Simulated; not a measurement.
BaF2 built on the fluorite prototype, relaxed with r2SCAN. It is cubic, Fm-3m (No. 225); a = 6.194 Å in the conventional setting, 19.81 Å³ an atom. Ba has 8 F at 2.68 Å; F has 4 Ba at 2.68 Å.

The axes x, y and z are those of this cell:
```yaml
crystal:
  lattice:
    - [0.00000, 3.09716, 3.09716]
    - [3.09716, 0.00000, 3.09716]
    - [3.09716, 3.09716, 0.00000]
  atoms:
    - { symbol: Ba, position: [0.00000, 0.00000, 0.00000] }
    - { symbol: F, position: [0.25000, 0.25000, 0.25000] }
    - { symbol: F, position: [0.75000, 0.75000, 0.75000] }
```

Unstrained: PBE gives an indirect gap of 6.840 eV, from Γ–K (0.61 of the way from Γ) to Γ; the least direct gap is 6.940 eV at Γ. r2SCAN gives an indirect gap of 7.412 eV, from Γ–K (0.61 of the way from Γ) to Γ; the least direct gap is 7.516 eV at Γ. The HSE06 gap is indirect, 8.765 eV (Γ–K (0.61 of the way from Γ) to Γ), below the direct gap of 8.876 eV at Γ. Meshes: PBE 8×8×8, r2SCAN 8×8×8, HSE06 6×6×6. Strains are changes of length per length, and xy shears are angles. After each strain the atoms were relaxed again with r2SCAN within the symmetry that the strain leaves, so tilts or polar shifts that break it weren't tested; points keep the names that they have in the unstrained zone. No spin polarisation and no zero-point or thermal motion.

Q: Estimate what xy shear, engineering strain (angle) -2.68 % does to the gap.

A: PBE: the gap goes from 6.840 to 6.832 eV (-0.008 eV). r2SCAN: the gap goes from 7.412 to 7.404 eV (-0.008 eV). HSE06: the gap goes from 8.765 to 8.756 eV (-0.009 eV). The r2SCAN energy rises by 1.2 meV an atom.

Q: Apply uniaxial +1.64 % along z, other directions held. How far does the gap move, against the unstrained cell?

A: PBE: the gap goes from 6.840 to 6.756 eV (-0.084 eV); the edges go from Γ–K (0.61) → Γ to (-0.021, 0.219, -0.240) → Γ. r2SCAN: the gap goes from 7.412 to 7.331 eV (-0.081 eV); the edges go from Γ–K (0.61) → Γ to (-0.021, 0.219, -0.240) → Γ. HSE06: the gap goes from 8.765 to 8.680 eV (-0.085 eV); the edges go from Γ–K (0.61) → Γ to (-0.021, 0.219, -0.240) → Γ. The r2SCAN energy rises by 1.5 meV an atom.

Q: Estimate what isotropic +2.95 % on every length does to the gap.

A: PBE: the gap goes from 6.840 to 6.451 eV (-0.389 eV); the edges go from Γ–K (0.61) → Γ to Γ–K (0.58) → Γ. r2SCAN: the gap goes from 7.412 to 7.040 eV (-0.372 eV); the edges go from Γ–K (0.61) → Γ to Γ–K (0.58) → Γ. HSE06: the gap goes from 8.765 to 8.363 eV (-0.402 eV); the edges go from Γ–K (0.61) → Γ to Γ–K (0.58) → Γ. The r2SCAN energy rises by 26.4 meV an atom.

Spin-orbit coupling is left out.

Where an edge lies off the special points, it is a point of the mesh or the k point where a search put PBE's edge or least direct gap, reused for the other functionals, whose own edges may lie a little apart.

Coordinates of k points refer to the reciprocal vectors of the primitive cell of the runs.

The meshes of the hybrids are coarse, so their gaps aren't converged to the digits shown.

Wall-clock times with 3 atoms in the input: PBE single point (4 runs), 1.5 to 3 s each; r2SCAN single point (4 runs), 2.9 to 7.3 s each; HSE06 single point (4 runs), 73 to 98 s each. They ran on 4 threads of AMD EPYC (Zen 3), where recorded. Launch command of the longest: `dft run input.yaml --threads 4 --pin off --max-ram 3686MiB --backend cpu --events-out ev --progress --plain --runs-dir out`. The times give a sense of scale, and aren't a controlled comparison. Some hosts were shared, so the times are rough. The program was a development build.
